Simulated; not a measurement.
Theory: DFT PBE, scalar-relativistic, plane waves, PAW. All cells share a 420 eV cutoff and Γ-centred k meshes spaced at most about 0.3 Å⁻¹ (about 0.25 or finer for metals, 2π included). No spin polarisation.

Each guess is relaxed in cell and atoms at zero pressure, on a coarse mesh first where it starts far from rest and then on a converged one. The steps can't lower the symmetry of the start, but it can rise. Energies are static (0 K, no zero-point motion).

Two unrelaxed guesses for GaSbTeSe2:

A.

```cif
data_structure
_symmetry_space_group_name_H-M 'P3m1'
_symmetry_Int_Tables_number 156
_cell_length_a 4.5926
_cell_length_b 4.5926
_cell_length_c 7.4849
_cell_angle_alpha 90.000
_cell_angle_beta 90.000
_cell_angle_gamma 120.000
_cell_volume 136.72
loop_
_atom_site_label
_atom_site_type_symbol
_atom_site_symmetry_multiplicity
_atom_site_Wyckoff_symbol
_atom_site_fract_x
_atom_site_fract_y
_atom_site_fract_z
_atom_site_occupancy
Ga1 Ga 1 a 0.00000 0.00000 0.37598 1
Sb1 Sb 1 c 0.66667 0.33333 0.63966 1
Te1 Te 1 b 0.33333 0.66667 0.98376 1
Se1 Se 1 c 0.66667 0.33333 0.25244 1
Se2 Se 1 a 0.00000 0.00000 0.74817 1
```

B.

```cif
data_structure
_symmetry_space_group_name_H-M 'I-4m2'
_symmetry_Int_Tables_number 119
_cell_length_a 4.7872
_cell_length_b 4.7872
_cell_length_c 11.7836
_cell_angle_alpha 90.000
_cell_angle_beta 90.000
_cell_angle_gamma 90.000
_cell_volume 270.05
loop_
_atom_site_label
_atom_site_type_symbol
_atom_site_symmetry_multiplicity
_atom_site_Wyckoff_symbol
_atom_site_fract_x
_atom_site_fract_y
_atom_site_fract_z
_atom_site_occupancy
Ga1 Ga 2 d 0.50000 0.00000 0.25000 1
Sb1 Sb 2 a 0.00000 0.00000 0.00000 1
Te1 Te 2 c 0.00000 0.50000 0.25000 1
Se1 Se 4 e 0.50000 0.50000 0.13641 1
```

Question: Where do they end, and which end is lower?

Answer: A ends lower, by 0.49 eV/atom. A: P3m1 at 27.3 Å³/atom → P3m1 at 31.2 Å³/atom; B: I-4m2 at 27.0 Å³/atom → I-4m2 at 27.8 Å³/atom. Counting Se or Te atoms around Ga and Sb (for each partner element, those within 1.25 times its shortest distance or 1.15 times the sum of covalent radii, where it is the nearest in units of that sum or under 1.3; a plus sign parts groups by distance over the sum of covalent radii), the end of A has Ga 4, Sb 6 and the end of B has Ga 4, Sb 2+4. End of A. Conventional cell: a = 4.074 Å, c = 10.856 Å. Ga is surrounded by 1 Se at 2.38 Å and 3 Se at 2.57 Å; Sb has 3 Se at 2.96 Å and 3 Te at 2.98 Å; around Te lie 3 Sb at 2.98 Å; around Se on its first site lie 3 Ga at 2.57 Å; 1 more site not described. End of B. Conventional cell: a = 5.540 Å, c = 9.062 Å. Around Ga lie 4 Se at 2.84 Å; Sb is surrounded by 2 Se at 2.90 Å, 4 Ga at 3.58 Å and 4 Te at 3.58 Å; Te is surrounded by 4 Se at 2.84 Å; around Se lie 2 Te at 2.84 Å, 2 Ga at 2.84 Å, 1 Sb at 2.90 Å and 1 Se at 3.26 Å.

Cells without such a test can be saddle points. Shaken at random and relaxed again, the end of A came back. No dispersion correction is applied, so the spacing and binding between layers, chains or molecules are poorly described (P3m1), and this can change margins and order among such cells. Spin–orbit coupling, which can matter for Sb and Te, is left out.
